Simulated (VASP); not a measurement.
**C6H6: single point with PBE+D3(BJ)**

Molecule: C6H6, in a box.

```
C H
1.0
    15.14669    0.00000    0.00000
     0.00000   15.64669    0.00000
     0.00000    0.00000   16.14669
C H
6 6
Direct
  0.50188 0.47365 0.58081
  0.46582 0.42285 0.51825
  0.46395 0.45263 0.43669
  0.49814 0.53323 0.41776
  0.53416 0.58406 0.48037
  0.53602 0.55425 0.56192
  0.50336 0.45036 0.64454
  0.43914 0.35990 0.53328
  0.43578 0.41297 0.38776
  0.49672 0.55650 0.35404
  0.56083 0.64703 0.46555
  0.56411 0.59380 0.61101
```

```yaml
Program: VASP 6.6.1
Task: single point
Functional: PBE
Dispersion: D3(BJ)
Potentials_or_basis: VASP PAW PBE potentials, release 64 (C, H)
Cutoff: 520 eV
k_mesh: 1 × 1 × 1
Occupations: gaussian, width 0.01 eV
Spin: no spin polarisation
```

| Item | Value |
| --- | --- |
| Largest force | 0.066 eV/Å |
| Gap between the frontier levels | 5.10 eV |
| Dispersion energy per atom | -0.025 eV |

Forces on the atoms (eV/Å):
```
C   -0.001 -0.022  0.063
C   -0.022 -0.054  0.010
C   -0.019 -0.032 -0.025
C   -0.001  0.016 -0.042
C    0.018  0.040 -0.002
C    0.024  0.036  0.041
H   -0.001  0.011 -0.030
H    0.009  0.029 -0.026
H    0.009  0.012  0.017
H    0.000 -0.009  0.027
H   -0.007 -0.019  0.006
H   -0.009 -0.007 -0.039
```

Levels at points of the mesh, in eV from the valence-band top:
| k point | band 12 | band 13 | band 14 | band 15 | band 16 | band 17 | band 18 | band 19 |
| --- | --- | --- | --- | --- | --- | --- | --- | --- |
| (0.00, 0.00, 0.00) | -1.87 | -1.87 | 0.00 | 0.00 | 5.10 | 5.10 | 5.76 | 6.35 |

It took 2.4 min on 4 MPI ranks on Intel(R) Xeon(R) Platinum 8559C (Emerald Rapids) (shared host), peak memory 0.91 GiB a rank.

Expect the measured gap to be larger: semilocal functionals such as PBE lack the derivative discontinuity.
